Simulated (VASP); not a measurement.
# Fe in VASP: further runs, part 3 of 4

VASP 6.6.1. The steps go on from the part before.

### Step 4. Work function, PBEsol, collinear spin, ferromagnetic start

Input file INCAR:

```
SYSTEM = Fe
ALGO = Fast
EDIFF = 1E-6
ENCUT = 520
GGA = PS
ISIF = 2
ISMEAR = 0
ISPIN = 2
LASPH = .TRUE.
LCHARG = .TRUE.
LELF = .TRUE.
LMAXMIX = 4
LORBIT = 11
LREAL = .FALSE.
LVACPOTAV = .TRUE.
LVHAR = .TRUE.
LWAVE = .FALSE.
MAGMOM = 3 3 3 3 3 3 3
NELM = 100
PREC = Accurate
SIGMA = 0.1
```

Input file KPOINTS:

```
k-points
0
G
  12 12 1
  0 0 0
```

Input file POSCAR:

```
Fe
1.0
    2.8670000000      0.0000000000      0.0000000000
    1.4335000000      2.0272751417      0.0000000000
    0.0000000000      0.0000000000     26.1636508500
Fe
7
Direct
    0.0000000000      0.0000000000      0.2675467594
    0.5000000000      0.0000000000      0.3450311730
    0.0000000000      0.0000000000      0.4225155865
    0.5000000000      0.0000000000      0.5000000000
    0.0000000000      0.0000000000      0.5774844135
    0.5000000000      0.0000000000      0.6549688270
    0.0000000000      0.0000000000      0.7324532406
```

Potentials or basis: VASP PAW PBE potentials, release 64 (Fe).

The run is started by

```console
cat potpaw_PBE.64/Fe/POTCAR > POTCAR
mpirun -np 1 vasp_std > vasp.out
```

OUTCAR:

```text
SYSTEM = Fe
   EDIFF = 1E-6
   ENCUT = 520
   GGA = PS
   ISIF = 2
   ISMEAR = 0
   ISPIN = 2
   LASPH = .TRUE.
   LORBIT = 11
   LREAL = .FALSE.
   NELM = 100
   PREC = Accurate

 ion  position               nearest neighbor table
   1  0.000  0.000  0.268-   2 2.48   2 2.48   2 2.87   2 2.87
   2  0.500  0.000  0.345-   3 2.48   3 2.48   1 2.48   1 2.48   3 2.87   3 2.87   1 2.87   1 2.87

   3  0.000  0.000  0.423-   2 2.48   2 2.48   4 2.48   4 2.48   2 2.87   2 2.87   4 2.87   4 2.87

   4  0.500  0.000  0.500-   3 2.48   5 2.48   3 2.48   5 2.48   3 2.87   5 2.87   3 2.87   5 2.87

   5  0.000  0.000  0.577-   6 2.48   6 2.48   4 2.48   4 2.48   6 2.87   6 2.87   4 2.87   4 2.87

   6  0.500  0.000  0.655-   5 2.48   5 2.48   7 2.48   7 2.48   5 2.87   5 2.87   7 2.87   7 2.87

   7  0.000  0.000  0.732-   6 2.48   6 2.48   6 2.87   6 2.87

  LATTYP: Found a base centered orthorhombic cell.
 ALAT       =     2.8670000000
 B/A-ratio  =     1.4142135624
 C/A-ratio  =     9.1257938089

  Lattice vectors:

 A1 = (   1.4335000000,  -2.0272751417,   0.0000000000)
 A2 = (   1.4335000000,   2.0272751417,   0.0000000000)
 A3 = (   0.0000000000,   0.0000000000,  26.1636508500)

Analysis of symmetry for initial positions (statically):
=====================================================================
 Subroutine PRICEL returns:
 Original cell was already a primitive cell.

 Routine SETGRP: Setting up the symmetry group for a
 base centered orthorhombic supercell.

 Subroutine GETGRP returns: Found  8 space group operations
 (whereof  8 operations were pure point group operations)
 out of a pool of  8 trial point group operations.

The static configuration has the point symmetry D_2h.

Analysis of symmetry for dynamics (positions and initial velocities):
=====================================================================
 Subroutine PRICEL returns:
 Original cell was already a primitive cell.

 Routine SETGRP: Setting up the symmetry group for a
 base centered orthorhombic supercell.

 Subroutine GETGRP returns: Found  8 space group operations
 (whereof  8 operations were pure point group operations)
 out of a pool of  8 trial point group operations.

The dynamic configuration has the point symmetry D_2h.

Analysis of structural, dynamic, and magnetic symmetry:
=====================================================================
 Subroutine PRICEL returns:
 Original cell was already a primitive cell.

 Routine SETGRP: Setting up the symmetry group for a
 base centered orthorhombic supercell.

 Subroutine GETGRP returns: Found  8 space group operations
 (whereof  8 operations were pure point group operations)
 out of a pool of  8 trial point group operations.

The overall configuration has the point symmetry D_2h.

 Subroutine INISYM returns: Found  8 space group operations
 (whereof  8 operations are pure point group operations),
 and found     1 'primitive' translations

----------------------------------------------------------------------------------------

                                     Primitive cell

[... 108 lines left out ...]
   POTIM  = 0.5000    time-step for ionic-motion
   TEBEG  =    0.0;   TEEND  =   0.0 temperature during run
   PSTRESS=    0.0 pullay stress
   NELECT =      56.0000    total number of electrons
   NUPDOWN=      -1.0000    fix difference up-down
   EMIN   =  10.00;   EMAX   =-10.00  energy-range for DOS
   EFERMI =   0.00;   METHOD = LEGACY
   ISMEAR =     0;   SIGMA  =   0.10  broadening in eV -4-tet -1-fermi 0-gaus
   EFERMI_NEDOS =   21; number of points for ismear=-14 and -15
   IALGO  =     68    algorithm
   IMIX   =      4    mixing-type and parameters
     AMIX     =   0.40;   BMIX     =  1.00
     AMIX_MAG =   1.60;   BMIX_MAG =  1.00
  volume/ion in A,a.u.               =      21.72       146.60
  Fermi-wavevector in a.u.,A,eV,Ry     =   1.173432  2.217465 18.734442  1.376943
  Thomas-Fermi vector in A             =   2.309845
   LORBIT       =     11    0 simple, 1 ext, 2 COOP (PROOUT), +10 PAW based schemes
   GGA     = PS    functional components
   LHFCALC =     F    Hartree Fock is set to
   AEXX    =    0.0000 exact exchange contribution
   IVDW    =     0    specifies the selected vdW correction
   LEPSILON=     F    determine dielectric tensor
   LRPA    =     F    only Hartree local field effects (RPA)
 spin polarized calculation
 RMM-DIIS sequential band-by-band and
 Gauss-broadening in eV      SIGMA  =   0.10
  energy-cutoff  :      520.00
  volume of cell :      152.07
 maximum number of plane-waves:      4155
 NGX is ok and might be reduce to    24
   NGX = 11   NGY =  9   NGZ = 97

 number of electron      55.9999990 magnetization      16.8718043

 Free energy of the ion-electron system (eV)
  ---------------------------------------------------
  ext. energy  EPLUGINS =         0.00000000
  ---------------------------------------------------
  free energy    TOTEN  =       -60.08469314 eV

  energy without entropy =      -60.04465972  energy(sigma->0) =      -60.06467643

 E-fermi :   0.7669     XC(G=0):  -7.8366

 val. band max:        0.7572110382   @ k =   0.5000   0.2500   0.0000
 cond. band min:       0.7677082209   @ k =  -0.1667   0.3333   0.0000
 fundamental gap:      0.0104971827
 Fermi energy:         0.7669196870

 spin component 1

 k-point     1 :       0.0000    0.0000    0.0000
  band No.  band energies     occupation
      1      -7.3444      1.00000
      2      -6.8895      1.00000
      3      -6.1202      1.00000
      4      -5.2048      1.00000
      5      -4.4369      1.00000
      6      -4.0859      1.00000
[... 1021 lines left out ...]
     39       3.0826      0.00000
     40       3.6699      0.00000

 [... further k-points ...]

 spin component 2

 k-point     1 :       0.0000    0.0000    0.0000
  band No.  band energies     occupation
      1      -7.0883      1.00000
      2      -6.6032      1.00000
      3      -5.7955      1.00000
      4      -4.7818      1.00000
      5      -3.7489      1.00000
      6      -3.0007      1.00000
[... 1021 lines left out ...]
     39       4.5733      0.00000
     40       4.9281      0.00000

 [... further k-points ...]

 [bands above 40 left out]

------------------------ aborting loop because EDIFF is reached ----------------------------------------

  FORCE on cell =-STRESS in cart. coord.  units (eV):
  Direction    XX          YY          ZZ          XY          YZ          ZX
  --------------------------------------------------------------------------------------
  -------------------------------------------------------------------------------------
  Total       -8.5543995     -7.9817277     -6.4774565      0.0000000      0.0000000      0.0000000
  in kB      -90.1283411    -84.0947259    -68.2458672      0.0000000      0.0000000      0.0000000
  external PRESSURE =     -80.8229781 kB  Pullay stress =       0.0000000 kB

 VOLUME and BASIS-vectors are now :
 -----------------------------------------------------------------------------
  energy-cutoff  :      520.00
  volume of cell :      152.07
      direct lattice vectors                 reciprocal lattice vectors
     2.867000000  0.000000000  0.000000000     0.348796652 -0.246636478  0.000000000
     1.433500000  2.027275142  0.000000000     0.000000000  0.493272955  0.000000000
     0.000000000  0.000000000 26.163650850     0.000000000  0.000000000  0.038220966

 POSITION                                       TOTAL-FORCE (eV/Angst)
 -----------------------------------------------------------------------------------
      0.00000      0.00000      7.00000        -0.000000      0.000000      0.566006
      1.43350      0.00000      9.02728         0.000000      0.000000     -0.089731
      0.00000      0.00000     11.05455        -0.000000      0.000000      0.080411
      1.43350      0.00000     13.08183        -0.000000      0.000000      0.000000
      0.00000      0.00000     15.10910        -0.000000     -0.000000     -0.080411
      1.43350      0.00000     17.13638         0.000000      0.000000      0.089731
      0.00000      0.00000     19.16365         0.000000      0.000000     -0.566006
 -----------------------------------------------------------------------------------
    total drift:                                0.000000     -0.000000     -0.000000

  FREE ENERGIE OF THE ION-ELECTRON SYSTEM (eV)
  ---------------------------------------------------
  free  energy   TOTEN  =       -60.0846931378 eV

  energy  without entropy=      -60.0446597164  energy(sigma->0) =      -60.06467643

 total charge

# of ion       s       p       d       tot
------------------------------------------
    1        0.468   0.378   6.194   7.040
    2        0.472   0.505   6.224   7.201
    3        0.473   0.512   6.212   7.198
    4        0.474   0.515   6.209   7.198
    5        0.473   0.512   6.212   7.198
    6        0.472   0.505   6.224   7.201
    7        0.468   0.378   6.194   7.040
--------------------------------------------------
tot          3.300   3.306  43.468  50.073

 magnetization (x)

# of ion       s       p       d       tot
------------------------------------------
    1       -0.004  -0.011   2.643   2.628
    2       -0.016  -0.051   2.417   2.351
    3       -0.014  -0.053   2.338   2.270
    4       -0.014  -0.054   2.309   2.241
    5       -0.014  -0.053   2.338   2.270
    6       -0.016  -0.051   2.417   2.351
    7       -0.004  -0.011   2.643   2.628
--------------------------------------------------
tot         -0.082  -0.284  17.105  16.739
```

Run time: 20 min. Hardware: 1 thread of Intel Xeon Platinum 8488C (Sapphire Rapids), shared host; peak memory 0.59 GiB.

What came out:

```
Free energy                                           : -60.0847 eV
Largest force                                         : 0.566 eV/Å
Band gap on the k mesh                                : none (metal or under the smearing width)
Net moment                                            : 16.87 μB per cell
Site moments                                          : Fe +2.63, +2.35, +2.27, +2.24 μB
Valence electrons inside the program's atomic spheres : Fe 7.04, 7.20
```

Forces on the atoms (eV/Å):
```
Fe   0.000  0.000  0.566
Fe   0.000  0.000 -0.090
Fe   0.000  0.000  0.080
Fe   0.000  0.000  0.000
Fe   0.000  0.000 -0.080
Fe   0.000  0.000  0.090
Fe   0.000  0.000 -0.566
```

Levels at points of the mesh, in eV from the Fermi level:
Spin up:
```tsv
k point	band 33	band 34	band 35	band 36	band 37	band 38	band 39	band 40
(0.00, 0.00, 0.00)	-1.02	-1.00	-0.96	-0.94	-0.92	-0.87	-0.62	-0.16
(0.50, 0.00, 0.00)	-0.44	-0.14	0.06	0.67	0.95	1.33	1.61	1.83
(0.00, 0.50, 0.00)	0.21	0.26	0.31	0.87	1.87	3.15	4.55	6.02
```
Spin down:
| k point | band 18 | band 19 | band 20 | band 21 | band 22 | band 23 | band 24 | band 25 |
| --- | --- | --- | --- | --- | --- | --- | --- | --- |
| (0.00, 0.00, 0.00) | -0.21 | -0.17 | -0.13 | -0.08 | 0.25 | 0.35 | 0.66 | 0.70 |
| (0.50, 0.00, 0.00) | -0.09 | 0.16 | 0.76 | 1.01 | 1.45 | 1.45 | 1.52 | 1.54 |
| (0.00, 0.50, 0.00) | 0.95 | 0.96 | 1.05 | 1.17 | 1.27 | 1.37 | 1.50 | 1.58 |

Caveat: the PAW data sets were made with another functional, which shifts forces and pressure a little.

[end of part 3 of 4]
